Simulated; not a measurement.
# What strain does to CaS (CsCl type)

CaS, CsCl type, relaxed with r2SCAN in a PAW code. Space group Pm-3m (No. 221), cubic; conventional cell a = 3.477 Å, 21.02 Å³ an atom. Ca is surrounded by 8 S at 3.01 Å; S is surrounded by 8 Ca at 3.01 Å.

The axes x, y and z are those of this cell:
```
CELL_PARAMETERS angstrom
3.47687 0.00000 0.00000
0.00000 3.47687 0.00000
0.00000 0.00000 3.47687
ATOMIC_POSITIONS crystal
Ca 0.00000 0.00000 0.00000
S 0.50000 0.50000 0.50000
```

Unstrained: The PBE gap is direct at M: 1.337 eV. r2SCAN gives a direct gap of 1.785 eV at M. The HSE06 gap is direct at M: 2.258 eV. Meshes: PBE 8×8×8, r2SCAN 8×8×8, HSE06 6×6×6. Strains are changes of length per length. After each strain the atoms were relaxed again with r2SCAN within the symmetry that the strain leaves, so tilts or polar shifts that break it weren't tested; points keep the names that they have in the unstrained zone. Simulation only: spin-unpolarised, and no claim that this is the phase found in nature.

Changes of the least gap in eV (an overlap counts as a negative gap):
```json
{"strain": "uniaxial -2.45 % along [111]", "volume change (%)": "-2.5", "space group": "R-3m", "PBE": "-0.025", "r2SCAN": "-0.026", "HSE06": "-0.022", "energy rise, r2SCAN (meV/atom)": "2.7"}
{"strain": "epitaxial -4.94 % in the xy plane, free normal strain +0.21 %", "volume change (%)": "-9.4", "space group": "P4/mmm", "PBE": "-0.493", "r2SCAN": "-0.554", "HSE06": "-0.447", "energy rise, r2SCAN (meV/atom)": "68.8"}
{"strain": "biaxial +3.14 % in x and y, z held", "volume change (%)": "+6.4", "space group": "P4/mmm", "PBE": "-0.238", "r2SCAN": "-0.248", "HSE06": "-0.253", "energy rise, r2SCAN (meV/atom)": "24.0"}
```

Uniaxial -2.45 % along [111], other directions held. HSE06: the gap goes from 2.258 to 2.236 eV (-0.022 eV). Stress change with r2SCAN, compression positive: xx +1.73, yy +1.73, zz +1.73, xy +0.08, xz +0.08, yz +0.08 GPa.

Epitaxial -4.94 % in the xy plane, free normal strain +0.21 %. HSE06: the gap goes from 2.258 to 1.811 eV (-0.447 eV); it turns from direct (M) to indirect (M → Γ); least and direct gap lie within 0.04 eV, so its kind isn't settled. Stress change with r2SCAN, compression positive: xx +11.81, yy +11.81, zz -0.01 GPa.

Biaxial +3.14 % in x and y, z held. HSE06: the gap goes from 2.258 to 2.005 eV (-0.253 eV). Stress change with r2SCAN, compression positive: xx -5.40, yy -5.40, zz +0.33 GPa.

The meshes of the hybrids are coarse, so their gaps aren't converged to the digits shown.

Timing: 15 timed runs behind this (inputs of 2 atoms) took 0.65 to 37 s of wall time each (median 1.6 s), on 2 to 4 threads of AMD EPYC 7R43 (Zen 3), where recorded. For example: PBE single point (3 runs), 0.65 to 0.68 s each on 4 threads; PBE band structure, 0.93 s on 2 threads; PBE relaxation, 1.5 s on 2 threads; r2SCAN single point (4 runs), 1.2 to 2.5 s each on 2 to 4 threads; r2SCAN relaxation, 4.8 s on 2 threads; HSE06 single point (4 runs), 14 to 37 s each on 2 to 4 threads. Launch command of the longest: `dft run input.yaml --threads 2 --pin off --max-ram 2211MiB --backend cpu --events-out ev --progress --plain --runs-dir out`. Each time covers all that its run computed. Some hosts were shared with other jobs. The program was a development build.
